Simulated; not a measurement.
Start of a relaxation of HfIn2Se5:

Space group P3m1 (No. 156). a = 3.950 Å, b = 3.950 Å, c = 16.100 Å, α = 90.00°, β = 90.00°, γ = 120.00°
```csv
atom,site,symmetry,x,y,z
Hf,1a,3m.,0.0000,0.0000,0.0000
In,1c,3m.,0.6667,0.3333,0.6320
In,1b,3m.,0.3333,0.6667,0.3810
Se,1a,3m.,0.0000,0.0000,0.7020
Se,1c,3m.,0.6667,0.3333,0.4740
Se,1a,3m.,0.0000,0.0000,0.2880
Se,1b,3m.,0.3333,0.6667,0.0980
Se,1c,3m.,0.6667,0.3333,0.9020
```

Level of theory: DFT PBE, scalar-relativistic, plane waves, PAW. Cutoff 420 eV, Gaussian smearing, Γ-centred meshes. Cell and atoms relax first on a coarse mesh, the cell is then made exact in the group found at 0.06 to 0.08 Å, and last on a converged mesh; the steps can't lower the symmetry of their start. No spin polarisation.

A guess keeps its type if space group and coordination stay and the shape of the cell changes little (axis ratios within about 15 %, angles within 6°); the volume may change.

Question: Does this structure survive the relaxation?

Answer: It keeps its type. The symmetry stays P3m1 (No. 156). The volume per atom grows by 11.2 %, from 27.2 to 30.3 Å³. The shortest distance stays 2.54 Å (In–Se). The ratio c/a of the conventional cell changes by a factor of 1.10. Counting neighbours within 15 % of an atom's shortest distance, the start has Hf 6, In 4/6, Se 3/4 and the end Hf 6, In 4/6, Se 3/4.

The last run used a 12×12×2 mesh (in the run's order of axes) for its 8-atom cell and Gaussian smearing of 0.02 eV. Weakly bound directions are ill-defined at this level, which has no dispersion term. Spin–orbit coupling, which can matter for Hf, is left out. A later test with randomly moved atoms came back to the same energy, though modes that don't fit the test's cell weren't probed.

In counts of neighbours, a slash parts the counts of unlike sites.

Of two of the runs behind this (PBE cell relaxation; inputs of 8 atoms), the shorter needed 26 s of wall time and the longer 6.2 min, on one thread of Intel Xeon 6975P-C (Granite Rapids). Launch command: `dft run input.yaml --threads 1 --pin off --max-ram 2560MiB --backend cpu --events-out ev --progress --plain --runs-dir out`. The hosts were shared, and the program was a development build.
